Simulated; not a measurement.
input.yaml

```yaml
crystal:
  lattice:
    - [0.0, 3.3703437673, 3.3703437673]
    - [3.3703437673, 0.0, 3.3703437673]
    - [3.3703437673, 3.3703437673, 0.0]
  atoms:
    - { symbol: K, position: [0.0, 0.0, 0.0] }
hamiltonian:
  xc: r2scan
  pseudopotentials:
    kind: paw
    paw:
      K: "pseudopotentials/K.paw"
basis:
  ecutwfc: 500
  fft_grid_basis: typed
kpoints:
  mp_grid: { grid: [4, 4, 4], shift: [0, 0, 0] }
magnetization:
  spin_polarized: false
scf:
  occupations: { method: fermi_dirac, width: 0.1 }
```

and its output:

```
Engine: dft, aarch64-unknown-linux-gnu
Pseudopotentials: kind: paw
Pseudopotential: K, paw, valence charge 9, recommended cutoff 500 eV (meta_gga) 
Functional definition: r2SCAN
  parameter k0 = 0.174
  parameter k1 = 0.065
  parameter a1 = 4.9479
  exchange = r2scan_x(k0 = k0, k1 = k1, a1 = a1)
  correlation = r2scan_c
Crystal: 1 atoms, lattice volume = 76.569 Å³
Basis set: ecut = 500 eV, 1917 PW (Γ), exchange–correlation on 144×144×144 points (64 copies of the dense FFT grid, shifted against one another)
Bands: 9, of which v1, the nominal top of the filled ones, is band 5 counted from 1 (4 counted from 0)
Symmetry: 48 space group operations
Space group: Fm-3m (ITA 225), of the structure as read, at distance tolerance 4.2e-5 Å
k-points: 8 of 64
Non-local potential: K, projectors of the file, l = 0: 3, l = 1: 2, l = 2: 2
PAW form: soft (Blöchl's): semilocal exchange-correlation on the pseudo side does not see the compensation charge
PAW frozen core: K, regenerated for the run's functional (the file was generated under x = pbe(κ = 0.804, μ = 0.2195149727645171), c = pbe(β = 0.06672455060314922))
PAW one-centre angular grid: K, 302 points (default); XC on 160 Gauss nodes
Initial density: superposition of atomic densities (neutral atoms: chi_scale 0, normalization atom), corrected by the library's trained network
Initial wavefunctions: pseudopotential atomic-orbital guess
Functional: x = r2scan, c = r2scan; τ floored in thin density (d = 2e-4 eV/Å³)
SCF iter   1: F=—  HF=-1542.443812 eV  |F-HF|=—  |Δ(HF+E_count)|=         —  Δρ=2.20e-3  dr2=1.41e-3  dr2_τ=1.31e-4  ethr=1.77e-3  ⟨swp⟩=5.0  Hψ=517  notcnv=0
SCF iter   2: F=—  HF=-1542.444180 eV  |F-HF|=—  |Δ(HF+E_count)|=   3.68e-4  Δρ=1.00e-3  dr2=2.47e-4  dr2_τ=1.80e-5  ethr=1.57e-5  ⟨swp⟩=2.6  Hψ=207  notcnv=0
SCF iter   3: F=—  HF=-1542.444535 eV  |F-HF|=—  |Δ(HF+E_count)|=   3.55e-4  Δρ=1.82e-4  dr2=1.33e-5  dr2_τ=4.84e-6  ethr=2.74e-6  ⟨swp⟩=2.8  Hψ=107  notcnv=0
SCF iter   4: F=—  HF=-1542.444552 eV  |F-HF|=—  |Δ(HF+E_count)|=   1.68e-5  Δρ=2.27e-5  dr2=1.80e-7  dr2_τ=2.99e-8  ethr=1.48e-7  ⟨swp⟩=2.6  Hψ=113  notcnv=0
iter 5 did not close the SCF: its close was put off for the readings that it lacked (scf_convergence_deferred on its scf_iter line)
SCF iter   5: F=-1542.444552 eV  HF=-1542.444552 eV  |F-HF|=6.49e-9  |Δ(HF+E_count)|=   8.01e-8  Δρ=4.40e-6  dr2=1.24e-8  dr2_τ=1.33e-9  ethr=2.00e-9  ⟨swp⟩=2.0  Hψ=103  notcnv=0
SCF iter   6: F=-1542.444552 eV  HF=-1542.444552 eV  |F-HF|=8.69e-10  |Δ(HF+E_count)|=   2.07e-9  Δρ=1.32e-6  dr2=1.32e-9  dr2_τ=1.10e-10  ethr=1.38e-10  ⟨swp⟩=1.0  Hψ=216  notcnv=0
SCF 1 converged in 6 iterations: F = -1542.444552 eV  dr2 = 1.32e-9
SCF converged after 6 iterations
Free energy (F): -1542.444552 eV
Harris-Foulkes:  -1542.444552 eV  (|F-HF|=8.69e-10)
Internal energy: -1542.401669 eV  (E = F + TS)
E sigma→0 (E₀):  -1542.423111 eV
Entropy (-TS):   -0.042883 eV (-42.883 meV/atom)
Fermi energy:    1.773404 eV
--- Per-component energies (eV) ---
  E_band       = -150.936239
  E_kinetic    = 252.261503
  E_local      = -762.917015  (includes V_loc(G=0)·N_el)
  E_nonlocal   = 12.738950
  E_hartree    = 272.482646
  E_xc         = -132.213281
  E_vxc        = -184.013668  (∫ρ·V_xc dr)
  E_paw        = -787.888698  (= ΣΔE_a)
  E_vpaw       = -25.160349  (= ΣTr[D̂ρ^β])
  E_aug_tail   = -0.000002  (compensation charges beyond the density's cutoff)
  E_vtau       = 11.190133  (kinetic-family band-sum trace: ∫τ·v_τ [+ j·A + Jᵃ·Aᵃ] dr)
  E_ewald      = -396.669586
  E_core_change = -0.196185  (= ΣΔE_core)
  E_smearing   = -0.042883  (= −TS)
  E_closure    = -0.000000  (closes the sum)
  Σ components = -1542.444552   (vs F -1542.444552, Δ=0.00e0)
```

Command:

```sh
dft run input.yaml --threads 4 --pin off --max-ram 8192MiB --backend cpu --events-out ev --progress --plain --runs-dir out
```

On 4 threads of Arm Neoverse V2 (shared host) this took about 0.5 s of wall time and 1.5 s of CPU time, with 0.39 GiB at the peak.
